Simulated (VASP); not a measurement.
# C: G0W0 on PBE, by tags set

C, Fd-3m (no. 227), 2 atoms in the cell. PBE, GW; PAW potentials C_GW (PBE set).

| Tags set | Quasiparticle gap on the mesh (eV) | Gap of the starting point on the mesh (eV) | Quasiparticle gap at the zone centre (eV) | Starting gap at the zone centre (eV) | Correction of the gap between the band edges on the mesh (eV) | Time (s) |
|---|---|---|---|---|---|---|
| defaults | 5.44 | 4.56 | 7.34 | 5.50 | 0.88 | 2.7 |
| ALGO=GW0 | 5.44 | 4.56 | 7.34 | 5.50 | 0.88 | 2.8 |
| ALGO=GW | 5.44 | 4.56 | 7.34 | 5.50 | 0.88 | 2.8 |
| ALGO=scGW0 | 5.56 | 4.56 | 7.34 | 5.50 | 0.99 | 3.0 |
| ALGO=scGW | 5.56 | 4.56 | 7.34 | 5.50 | 0.99 | 3.0 |
| LFOCKAEDFT=True | 5.44 | 4.56 | 7.34 | 5.50 | 0.88 | 2.8 |
| NKRED=2 LDOWNSAMPLE=True | 4.90 | 4.56 | 6.94 | 5.50 | 0.34 | 2.7 |
| K_MULTIPLY=2 | 5.44 | 4.56 | 7.34 | 5.50 | 0.88 | 2.9 |

Limits: the gaps are those between levels on the mesh, so a band edge that lies off it isn't seen.

## Input of the first row

INCAR.step1:
```
SYSTEM = C
PREC = Accurate ; ENCUT = 500
ISMEAR = 0 ; SIGMA = 0.05
LASPH = .True. ; LREAL = .False.
GGA = PE ; ALGO = Normal
EDIFF = 1E-8 ; NELM = 150
LWAVE = .True. ; LCHARG = .False.
```

INCAR.step2, as INCAR.step1 but for:
```
- ALGO = Normal
- NELM = 150
+ ALGO = Exact
+ NELM = 1
+ ISTART = 1
+ NBANDS = 60
+ LOPTICS = .True.
```

INCAR.step3:
```
SYSTEM = C
PREC = Accurate ; ENCUT = 500
ISMEAR = 0 ; SIGMA = 0.05
LASPH = .True. ; LREAL = .False.
GGA = PE ; ALGO = EVGW0
NBANDS = 60 ; NBANDSGW = 8
ENCUTGW = 160 ; NOMEGA = 96
PRECFOCK = Fast ; ISTART = 1
LWAVE = .False. ; LCHARG = .False.
NELMGW = 1 ; OMEGAMAX = 20
```

KPOINTS:
```
k-points
0
Gamma
  2 2 2
```

POSCAR:
```
C
1.0
    0.0000000000      1.7833700000      1.7833700000
    1.7833700000      0.0000000000      1.7833700000
    1.7833700000      1.7833700000      0.0000000000
C
2
Direct
    0.7500000000      0.7500000000      0.7500000000
    0.5000000000      0.5000000000      0.5000000000
```

Commands (each step's output is kept before the next begins):
```
cat potpaw_PBE.64/C_GW/POTCAR > POTCAR
cp INCAR.step1 INCAR
mpirun -np 4 vasp_std > vasp.out
cp INCAR.step2 INCAR
mpirun -np 4 vasp_std > vasp.out
cp INCAR.step3 INCAR
mpirun -np 4 vasp_std > vasp.out
```

Changes of the last row against the first:
```
(step 3)
+ K_MULTIPLY = 2
```

VASP 6.6.1 took 2.7 s on 4 cores (Intel Xeon 6975P-C (Granite Rapids)), a shared host.
